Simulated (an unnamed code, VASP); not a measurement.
**AlIn in two plane-wave programs**

Wanted: the spread between two codes on one cell, functional and k mesh. The cell is generated by rule, not measured, and may not be a known phase. The cell is taken from a series of runs on this material, whose earlier steps may have relaxed, scaled, displaced or heated it; both programs get it as it stands.

Calculated with the unnamed code; plane waves, with VASP 6.6.1 beside it; PBEsol.

The structure was built from a prototype and need not be the compound's stable phase.

### 1. The starting structure

The structure is tetragonal, space group I-42m (No. 121). Conventional cell: a = 5.704 Å, b = 5.704 Å, c = 11.407 Å, α = 90.00°, β = 90.00°, γ = 90.00°. Al has 1 Al at 2.83 Å and 6 In at 2.85 to 3.06 Å nearest. Nearest to In lie 6 Al at 2.85 to 3.06 Å and 1 In at 3.00 Å. Farther neighbours are not listed.

### 2. VASP: single point, PBEsol, pair 1

A single point takes one fixed geometry, so differences don't come from the geometry; what else differs is listed under the comparison.

Lines of VASP's logs that name or quote its potential files are left out.

The input, INCAR:

```
SYSTEM = AlIn
PREC = Accurate
ENCUT = 500
EDIFF = 1E-06
NELM = 120
ISMEAR = 1
SIGMA = 0.2
LREAL = .FALSE.
ALGO = Normal
GGA = PS
NBANDS = 40
LORBIT = 11
LWAVE = .FALSE.
LCHARG = .FALSE.
ISIF = 2
LASPH = .TRUE.
GGA_COMPAT = .FALSE.
KPAR = 2
```

The input, POSCAR:

```
AlIn
1.0
    0.0000000000      0.0000000000     -5.7036097157
    5.7036097157      0.0000000000      0.0000000000
    2.8518048579     -5.7036097157     -2.8518048579
Al In
4 4
Direct
    0.4256148142      0.9256148142      0.0000000000
    0.0743851858      0.5743851858      0.0000000000
    0.1756148142      0.3243851858      0.5000000000
    0.8243851858      0.6756148142      0.5000000000
    0.5638781247      0.4361218753      0.0000000000
    0.9361218753      0.0638781247      0.0000000000
    0.3138781247      0.8138781247      0.5000000000
    0.6861218753      0.1861218753      0.5000000000
```

The input, KPOINTS:

```
Automatic mesh
0
Gamma
8 8 8
0 0 0
```

The projector-augmented-wave data sets are Al and In_d (PBE family, release 64).

Launch:

```console
$ mpirun -np 2 vasp_std
```

Numbers of over 12 decimals in the logs are rounded to 6 here.

Log:

```text
[banner, memory and clock lines left out]
running    2 mpi-ranks, on    1 nodes
 distrk:  each k-point on    1 cores,    2 groups
 distr:  one band on    1 cores,    1 groups

 POSCAR found type information on POSCAR AlIn
 POSCAR found :  2 types and       8 ions
|                                                                             |
|               ----> ADVICE to this user running VASP <----                  |
|                                                                             |
|     You enforced a specific xc type in the INCAR file but a different       |
|     [... a line on the potential file left out ...]
|     I HOPE YOU KNOW WHAT YOU ARE DOING!                                     |
|                                                                             |

 LDA part: xc-table for (Slater+PW92), standard interpolation
 POSCAR, INCAR and KPOINTS ok, starting setup
 FFT: planning ... GRIDC
 FFT: planning ... GRID_SOFT
 FFT: planning ... GRID
 WAVECAR not read
 entering main loop
       N       E                     dE             d eps       ncg     rms          rms(c)
DAV:   1     0.548250469823E+03    0.54825E+03   -0.26986E+04  4720   0.178E+03
DAV:   2     0.282139053800E+02   -0.52004E+03   -0.50704E+03  4728   0.452E+02
DAV:   3    -0.246392374133E+02   -0.52853E+02   -0.51059E+02  5720   0.167E+02
DAV:   4    -0.266228048667E+02   -0.19836E+01   -0.19657E+01  5760   0.346E+01
DAV:   5    -0.267230793228E+02   -0.10027E+00   -0.10026E+00  7248   0.636E+00    0.681E+00
DAV:   6    -0.264085592356E+02    0.31452E+00   -0.64580E-01  6376   0.920E+00    0.349E+00
DAV:   7    -0.263462459875E+02    0.62313E-01   -0.20691E-01  6456   0.420E+00    0.749E-01
DAV:   8    -0.263410791093E+02    0.51669E-02   -0.20529E-02  6080   0.137E+00    0.490E-01
DAV:   9    -0.263396544062E+02    0.14247E-02   -0.23574E-03  6464   0.298E-01    0.106E-01
DAV:  10    -0.263396419078E+02    0.12498E-04   -0.34884E-04  7344   0.189E-01    0.561E-02
DAV:  11    -0.263396435565E+02   -0.16487E-05   -0.13081E-05  6120   0.258E-02    0.160E-02
DAV:  12    -0.263396428560E+02    0.70059E-06   -0.31005E-06  4120   0.182E-02
   1 F= -.26339643E+02 E0= -.26339950E+02  d E =0.921810E-03
```

Hardware: 2 MPI ranks of Intel Xeon Platinum 8488C (Sapphire Rapids), shared host.

OUTCAR, selected parts (step 2):

```text
ion  position               nearest neighbor table
   1  0.426  0.926  0.000-   2 2.83   8 2.85   6 2.90   5 2.90   6 3.02   5 3.02   7 3.06
   2  0.074  0.574  0.000-   1 2.83   7 2.85   6 2.90   5 2.90   6 3.02   5 3.02   8 3.06
   3  0.176  0.324  0.500-   4 2.83   6 2.85   7 2.90   8 2.90   8 3.02   7 3.02   5 3.06
   4  0.824  0.676  0.500-   3 2.83   5 2.85   7 2.90   8 2.90   8 3.02   7 3.02   6 3.06
   5  0.564  0.436  0.000-   4 2.85   2 2.90   1 2.90   6 3.00   2 3.02   1 3.02   3 3.06   7 3.56
                             8 3.56
   6  0.936  0.064  0.000-   3 2.85   2 2.90   1 2.90   5 3.00   2 3.02   1 3.02   4 3.06   7 3.56
                             8 3.56
   7  0.314  0.814  0.500-   2 2.85   3 2.90   4 2.90   8 3.00   4 3.02   3 3.02   1 3.06   5 3.56
                             6 3.56
   8  0.686  0.186  0.500-   1 2.85   3 2.90   4 2.90   7 3.00   4 3.02   3 3.02   2 3.06   5 3.56
                             6 3.56

  LATTYP: Found a body centered tetragonal cell.
 ALAT       =     5.7036097157
 C/A-ratio  =     2.0000000000

 Subroutine GETGRP returns: Found  8 space group operations
 (whereof  2 operations were pure point group operations)

The static configuration has the point symmetry C_1h.
 The point group associated with its full space group is D_2d.

 Found     59 irreducible k-points:

   k-points           NKPTS =     59   k-points in BZ     NKDIM =     59   number of bands    NBANDS=     40

   dimension x,y,z NGX =    42 NGY =   42 NGZ =   54
   dimension x,y,z NGXF=    84 NGYF=   84 NGZF=  108

   ENCUT  =  500.0 eV  36.75 Ry    6.06 a.u.  10.40 10.40 12.74*2*pi/ulx,y,z

   NELECT =      64.0000    total number of electrons

 k-points in reciprocal lattice and weights: Automatic mesh
   0.00000000  0.00000000  0.00000000       0.002
   0.12500000  0.00000000  0.00000000       0.016
   0.25000000  0.00000000  0.00000000       0.016
   0.37500000  0.00000000 -0.00000000       0.016
   0.50000000  0.00000000  0.00000000       0.008
   0.12500000  0.12500000  0.00000000       0.016
   0.25000000  0.12500000 -0.00000000       0.031
   0.37500000  0.12500000  0.00000000       0.031
   0.50000000  0.12500000  0.00000000       0.031
[...]
-0.12500000 -0.12500000  0.37500000       0.008
   0.00000000  0.00000000  0.50000000       0.002

 average (electrostatic) potential at core
       1 -73.8849       2 -73.8849       3 -73.8849       4 -73.8849       5 -94.3462
       6 -94.3462       7 -94.3462       8 -94.3462

 E-fermi :   6.6324

 k-point     1 :       0.0000    0.0000    0.0000
  band No.  band energies     occupation
    ...
     30       4.4936      2.00000
     31       4.5334      2.00000
     32       5.9250      2.00001
     33       6.3298      2.05411
     34       6.3298      2.05411
     35       8.1278     -0.00000
     36       9.6851     -0.00000
     37       9.7604     -0.00000
     38       9.7604     -0.00000
     39      10.4927     -0.00000
    ...

 k-point     2 :       0.1250    0.0000    0.0000
  band No.  band energies     occupation
    ...
     29       3.5714      2.00000
     30       4.6840      2.00000
     31       5.0370      2.00000
     32       5.2446      2.00000
     33       5.8552      2.00000
     34       7.3831     -0.00000
     35       8.7305     -0.00000
     36       8.7925     -0.00000
     37       9.1679     -0.00000
     38       9.6182     -0.00000
    ...

 k-point     3 :       0.2500    0.0000    0.0000
  band No.  band energies     occupation
    ...
     29       4.1624      2.00000
     30       4.3409      2.00000
     31       5.0871      2.00000
     32       5.5598      2.00000
     33       6.5599      1.57167
     34       7.5248     -0.00000
     35       8.1100     -0.00000
     36       8.5193     -0.00000
     37       9.0745     -0.00000
     38       9.5645     -0.00000
    ...

  Total       -0.7708977     -3.0579663     -0.7708977      0.0000000     -0.0000000      0.0000000
  in kB       -6.6566841    -26.4054689     -6.6566841      0.0000000     -0.0000000      0.0000000
  external PRESSURE =     -13.2396123 kB  Pullay stress =       0.0000000 kB

  energy-cutoff  :      500.00
  volume of cell :      185.55
      direct lattice vectors                 reciprocal lattice vectors
     0.000000000  0.000000000 -5.703609716     0.000000000  0.087663782 -0.175327564
     5.703609716  0.000000000  0.000000000     0.175327564  0.087663782  0.000000000
     2.851804858 -5.703609716 -2.851804858     0.000000000 -0.175327564  0.000000000

 POSITION                                       TOTAL-FORCE (eV/Angst)
 -----------------------------------------------------------------------------------
      5.27935      0.00000     -2.42754         0.091247     -0.334295     -0.091247
      3.27607      0.00000     -0.42426        -0.091247     -0.334295      0.091247
      3.27607     -2.85180     -2.42754        -0.091247      0.334295     -0.091247
      5.27935     -2.85180     -6.12787         0.091247      0.334295      0.091247
      2.48747      0.00000     -3.21614         0.112205     -0.169297      0.112205
      0.36434      0.00000     -5.33927        -0.112205     -0.169297     -0.112205
      6.06795     -2.85180     -3.21614        -0.112205      0.169297      0.112205
      2.48747     -2.85180     -5.33927         0.112205      0.169297     -0.112205
 -----------------------------------------------------------------------------------
    total drift:                               -0.000000      0.000001      0.000000

  FREE ENERGIE OF THE ION-ELECTRON SYSTEM (eV)
  ---------------------------------------------------
  free  energy   TOTEN  =       -26.3396428560 eV

  energy  without entropy=      -26.3405646660  energy(sigma->0) =      -26.33995013

 total charge
# of ion       s       p       d       tot
------------------------------------------
    1        0.475   0.278   0.000   0.753
    2        0.475   0.278   0.000   0.753
    3        0.475   0.278   0.000   0.753
    4        0.475   0.278   0.000   0.753
    5        0.949   0.638   9.851  11.438
    6        0.949   0.638   9.851  11.438
    7        0.949   0.638   9.851  11.438
    8        0.949   0.638   9.851  11.438
--------------------------------------------------
tot          5.695   3.665  39.405  48.765

[... 3 further parts left out ...]
```

The run ends at a pressure of -1.32 GPa, with forces up to 0.36 eV/Å.

### 3. The unnamed code: single point, PBEsol, pair 1

The unnamed code runs on its default PAW (the set named soft_2) files.

The same cell, functional, mesh and smearing now go to the unnamed code, which takes its cutoff from its data sets.

The input, input.yaml:

```yaml
crystal:
  lattice:
    - [0.0, 0.0, -5.7036097157]
    - [5.7036097157, 0.0, 0.0]
    - [2.8518048579, -5.7036097157, -2.8518048579]
  atoms:
    - { symbol: Al, position: [0.4256148142, -0.0743851858, 0.0] }
    - { symbol: Al, position: [0.0743851858, 0.5743851858, 0.0] }
    - { symbol: Al, position: [0.1756148142, 0.3243851858, 0.5] }
    - { symbol: Al, position: [0.8243851858, 0.6756148142, 0.5] }
    - { symbol: In, position: [0.5638781247, 0.4361218753, 0.0] }
    - { symbol: In, position: [-0.0638781247, 0.0638781247, 0.0] }
    - { symbol: In, position: [0.3138781247, 0.8138781247, 0.5] }
    - { symbol: In, position: [0.6861218753, 0.1861218753, 0.5] }
kpoints:
  mp_grid: { grid: [8, 8, 8] }
hamiltonian:
  xc: pbesol
scf:
  occupations: { method: methfessel_paxton, width: 0.2 }
output:
  forces: true
  stress: true
  eigenvalues: true
```

Launch:

```console
$ dft run input.yaml --threads 4 --pin off --max-ram 7168MiB --backend cpu --events-out ev --progress --plain --runs-dir out
```

Log:

```text
Engine: dft, x86_64-unknown-linux-gnu
Pseudopotentials: kind: paw
Pseudopotential: Al, paw, valence charge 3, recommended cutoff 420 eV (normal), Al.paw
Pseudopotential: In, paw, valence charge 13, recommended cutoff 420 eV (normal), In.paw
Functional definition: PBEsol
  exchange = pbesol_x
  correlation = pbesol_c
Crystal: 8 atoms, lattice volume = 185.545 Å³
Basis set: ecut = 420 eV, 3611 PW (Γ), exchange–correlation on 80×80×96 points (8 copies of the dense FFT grid, shifted against one another)
Bands: 40, of which v1, the nominal top of the filled ones, is band 32 counted from 1 (31 counted from 0)
Symmetry: 8 space group operations
Space group: I-42m (ITA 121), of the structure as read, at distance tolerance 5.7e-5 Å
k-points: 59 of 512 (time reversal used)
Non-local potential: Al, projectors of the file, l = 0: 2, l = 1: 2, l = 2: 1
Non-local potential: In, projectors of the file, l = 0: 2, l = 1: 2, l = 2: 2, l = 3: 2
PAW form: soft (Blöchl's): semilocal exchange-correlation on the pseudo side does not see the compensation charge
PAW frozen core: Al, regenerated for the run's functional, and the local potential with it (the file was generated under x = pbe(κ = 0.804, μ = 0.219515), c = pbe(β = 0.066725))
PAW frozen core: In, regenerated for the run's functional, and the local potential with it (the file was generated under x = pbe(κ = 0.804, μ = 0.219515), c = pbe(β = 0.066725))
PAW one-centre angular grid: Al, 110 points (default); XC on 64 Gauss nodes
PAW one-centre angular grid: In, 590 points (default); XC on 64 Gauss nodes
Initial density: superposition of atomic densities (neutral atoms: chi_scale 0, normalization atom), corrected by the library's trained network
Initial wavefunctions: pseudopotential atomic-orbital guess
Functional: x = pbesol(κ = 0.804, μ = 0.123457), c = pbesol(β = 0.046)
SCF iter   1: F=—  HF=-24197.862562 eV  |F-HF|=—  |Δ(HF+E_count)|=         —  Δρ=3.27e-3  dr2=2.52e-2  ethr=1.77e-3  ⟨swp⟩=8.4  Hψ=10704  notcnv=0
preconditioner: auto → Kerker (q_TF=auto, 2.285 Å⁻¹)  [metal: Δε(μ)=0.028 eV  Ē_g=12.469 eV  σ=0.200 eV  W_gap=0.12  n_scr=36 (ndim 8)  ℏωp=21.8 eV  f_vac=0.000  D(μ)=3.82/eV (n_scr^D=22)]
SCF iter   2: F=—  HF=-24197.855187 eV  |F-HF|=—  |Δ(HF+E_count)|=   7.38e-3  S|Δr|=    0.00e0  Δρ=1.73e-3  dr2=9.17e-3  ethr=3.93e-5  ⟨swp⟩=1.9  Hψ=4104  notcnv=0
SCF iter   3: F=—  HF=-24197.852505 eV  |F-HF|=—  |Δ(HF+E_count)|=   2.68e-3  S|Δr|=    0.00e0  Δρ=3.67e-4  dr2=5.55e-4  ethr=1.43e-5  ⟨swp⟩=3.0  Hψ=4239  notcnv=0
SCF iter   4: F=—  HF=-24197.852363 eV  |F-HF|=—  |Δ(HF+E_count)|=   1.41e-4  S|Δr|=    0.00e0  Δρ=1.03e-4  dr2=2.43e-5  ethr=8.67e-7  ⟨swp⟩=2.2  Hψ=3278  notcnv=0
SCF iter   5: F=—  HF=-24197.852358 eV  |F-HF|=—  |Δ(HF+E_count)|=   5.54e-6  S|Δr|=    0.00e0  Δρ=3.79e-5  dr2=3.46e-6  ethr=3.79e-8  ⟨swp⟩=2.0  Hψ=4100  notcnv=0
SCF iter   6: F=—  HF=-24197.852357 eV  |F-HF|=—  |Δ(HF+E_count)|=   7.76e-7  S|Δr|=    0.00e0  Δρ=9.00e-6  dr2=2.96e-7  ethr=5.41e-9  ⟨swp⟩=2.0  Hψ=4157  notcnv=0
SCF iter   7: F=-24197.852357 eV  HF=-24197.852357 eV  |F-HF|=7.46e-9  |Δ(HF+E_count)|=   6.91e-8  S|Δr|=    0.00e0  Δρ=1.97e-6  dr2=1.42e-8  ethr=1.56e-10  ⟨swp⟩=9.2  Hψ=10227  notcnv=0
SCF 1 converged in 7 iterations: F = -24197.852357 eV  dr2 = 1.42e-8
  greatest PAW one-centre occupation: 0.981 electrons in one spin orbital (limit 2), on the In atom at site 7 (counted from 0), in its partial waves of l = 2
SCF converged after 7 iterations
Stability not checked: this state was not tested for a lower state beside it, because cold or Methfessel-Paxton smearing, or corrected tetrahedra, fill the levels in a way that the test cannot read (fill_not_monotonic; see scf.lower_state_search)
Free energy (F): -24197.852357 eV
Harris-Foulkes:  -24197.852357 eV  (|F-HF|=7.46e-9)
Internal energy: -24197.853257 eV  (E = F + TS)
E sigma→0 (E₀):  -24197.852582 eV
Entropy (-TS):   0.000900 eV (0.113 meV/atom)
Fermi energy:    8.142480 eV
--- Per-component energies (eV) ---
  E_band       = -148.316860
  E_kinetic    = 1052.267675
  E_local      = -5280.045311  (includes V_loc(G=0)·N_el)
  E_nonlocal   = 1512.301447
  E_hartree    = 2146.819832
  E_xc         = -1009.485023
  E_vxc        = -513.078933  (∫ρ·V_xc dr)
  E_paw        = -18146.792266  (= ΣΔE_a)
  E_vpaw       = -1213.400922  (= ΣTr[D̂ρ^β])
  E_aug_tail   = 0.000092  (compensation charges beyond the density's cutoff)
  E_ewald      = -4473.939869
  E_core_change = 1.020166  (= ΣΔE_core)
  E_smearing   = 0.000900  (= −TS)
  E_closure    = 0.000000  (closes the sum)
  Σ components = -24197.852357   (vs F -24197.852357, Δ=0.00e0)
--- Forces (eV/Å), atoms counted from 1 ---
  atom   1  Al     0.08993019    -0.33351946    -0.08993019
  atom   2  Al    -0.08993019    -0.33351946     0.08993019
  atom   3  Al    -0.08993019     0.33351946    -0.08993019
  atom   4  Al     0.08993019     0.33351946     0.08993019
  atom   5  In     0.11120667    -0.16882736     0.11120667
  atom   6  In    -0.11120667    -0.16882736    -0.11120667
  atom   7  In    -0.11120667     0.16882736     0.11120667
  atom   8  In     0.11120667     0.16882736    -0.11120667
  max |Σ_I F_I| component: 1.39e-16 eV/Å
--- Stress (GPa, compression-positive) ---
       -0.660683       0.000000      -0.000000
        0.000000      -2.631203      -0.000000
       -0.000000      -0.000000      -0.660683
  P = ⅓ Tr σ = -1.3175 GPa (-13.175 kbar)
--- Band table (eV; the first three rows and the last of 59) ---
  k-point 0: bands = [... 28 lower, 4.4690, 6.0063, 6.0449, 7.4332, 7.8406, 7.8406, 9.6366, 11.1942, ... 4 higher]
  k-point 1: bands = [... 28 lower, 4.8642, 5.5309, 6.6277, 7.4979, 7.9098, 7.9098, 9.7030, 10.6083, ... 4 higher]
  k-point 2: bands = [... 28 lower, 5.5642, 6.1562, 7.2921, 7.6906, 8.1082, 8.1082, 9.7139, 9.9297, ... 4 higher]
  k-point 58: bands = [... 28 lower, 7.9782, 8.0836, 8.7920, 8.7920, 9.8770, 10.3407, 10.5514, 10.5736, ... 4 higher]
```

Run time: 5.1 s. Hardware: 4 threads of Intel Xeon 6975P-C (Granite Rapids), shared host; peak memory 0.72 GiB.

In the SCF lines HF is the Harris–Foulkes energy and dr2 the Hartree energy of the density residual, in eV; the loop may stop once dr2 is under the threshold and the program's other checks hold. Hψ counts applications of the Hamiltonian.

The run ends at a pressure of -1.32 GPa, with forces up to 0.36 eV/Å.

### 4. Side by side

Known differences besides the potentials themselves: the cutoff is 420 eV in the unnamed code and 500 eV in VASP; the unnamed code makes its cores anew for this functional, VASP keeps those of its PBE data sets. Total energies have different zeros and are not compared.

Both answers:

```
      quantity  unnamed  VASP  difference
pressure (GPa)   -1.32  -1.32       +0.01
```

Forces (eV/Å; atoms numbered as in POSCAR):

```
atom         unnamed x, y, z            VASP x, y, z
 Al1   0.090, -0.334, -0.090   0.091, -0.334, -0.091
 Al2   -0.090, -0.334, 0.090   -0.091, -0.334, 0.091
 Al3   -0.090, 0.334, -0.090   -0.091, 0.334, -0.091
 Al4     0.090, 0.334, 0.090     0.091, 0.334, 0.091
 In5    0.111, -0.169, 0.111    0.112, -0.169, 0.112
 In6  -0.111, -0.169, -0.111  -0.112, -0.169, -0.112
 In7    -0.111, 0.169, 0.111    -0.112, 0.169, 0.112
 In8    0.111, 0.169, -0.111    0.112, 0.169, -0.112
```

The forces differ by 1.0 meV/Å r.m.s., which is 0.6 % of the r.m.s. force of 0.174 eV/Å (both taken over all components).

(Continued in part 2 of 2.)

[Lines on the potential files, build, host, timing and source positions are cut from VASP's logs without a mark.]

[Logs are printed without paths, hosts, clocks, repeated set-up lines and the standing remarks that a program may print on its own settings, such as how far it seeks lower states.]

[Hosts, paths, dates, database ids (printed as entryN), source tags and the programs' standing remarks are cut or masked in the printed files.]

[VASP runs that did not converge can be left out without a line of their own.]
